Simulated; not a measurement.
Relaxing yttrium (simple cubic)

Theory: DFT, RPBE, plane waves (420 eV) with PAW, scalar-relativistic. (PAW data from PBE, frozen cores regenerated.)

k-point mesh 10×10×10, Fermi-Dirac smearing 0.1 eV, no spin polarisation. Cell and atoms relax.

Starting structure:

```
Y
1.0
     3.29127    0.00000    0.00000
     0.00000    3.29127    0.00000
     0.00000    0.00000    3.29127
Y
1
Direct
  0.00000 0.00000 0.00000
```

What cell does the relaxation end in?

Pm-3m with a = 3.324 Å; 36.74 Å³ per atom against 35.65 at the start (3.0 %).

How much energy does the relaxation gain?

2.6 meV per atom.

Run time: the RPBE relaxation behind this took 2.4 s (wall time) on 2 threads of Intel Xeon Platinum 8375C (Ice Lake). The host was shared, so the time is rough. The program was a development build.
